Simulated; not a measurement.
All numbers below come from an electronic-structure code, DFT PBE, scalar-relativistic, plane waves, PAW. All cells share a 420 eV cutoff and Γ-centred k meshes spaced at most about 0.3 Å⁻¹ (about 0.25 or finer for metals, 2π included). No spin polarisation.

These are static total energies at zero pressure.

Compare these two cells of Sc₃W, each relaxed at this level.

A.

```
Sc W
1.0
     0.00000    3.44294    3.44294
     3.44294    0.00000    3.44294
     3.44294    3.44294    0.00000
Sc W
3 1
Direct
  0.25000 0.25000 0.25000
  0.75000 0.75000 0.75000
  0.50000 0.50000 0.50000
  0.00000 0.00000 0.00000
```

B.

```
Sc W
1.0
     4.36138    0.00000    0.00000
     0.00000    4.36138    0.00000
     0.00000    0.00000    4.36138
Sc W
3 1
Direct
  0.50000 0.00000 0.50000
  0.00000 0.50000 0.50000
  0.50000 0.50000 0.00000
  0.00000 0.00000 0.00000
```

Problem. Which would you expect to be lower, and how large is the difference?

Solution. B is lower, by 39 meV/atom. A has the BiF3 (D0_3) type, space group Fm-3m (No. 225), 20.4 Å³/atom and no gap on its mesh; B has the Cu3Au (L1_2) type, space group Pm-3m (No. 221), 20.7 Å³/atom and no gap. Counting all near atoms (those within 1.25 times the shortest distance at each site; a plus sign parts nearer from farther groups), A has Sc 8+6, W 8+6 and B has Sc 12, W 12. Even the lower one lies +0.26 eV/atom against the reference forms of the elements (uncorrected), so neither is stable at this level. In A, Sc on a site of symmetry -43m is surrounded by 4 Sc at 2.98 Å, 4 W at 2.98 Å and 6 Sc at 3.44 Å; Sc on a site of symmetry m-3m is surrounded by 8 Sc at 2.98 Å and 6 W at 3.44 Å; W is surrounded by 8 Sc at 2.98 Å and 6 Sc at 3.44 Å. In B, Sc is surrounded by 4 W at 3.08 Å and 8 Sc at 3.08 Å; W is surrounded by 12 Sc at 3.08 Å. Both come from invented guesses. The lowest form computed isn't among them: it has the Ni3Sn (D0_19) type, space group P6_3/mmc (No. 194), 20.7 Å³/atom and lies 56 meV/atom below the best shown.

Spin–orbit coupling, which can matter for W, is left out. Cells relaxed within their symmetry can be saddle points. Some candidate types were left out of the draw beforehand, so a known form may be missing.
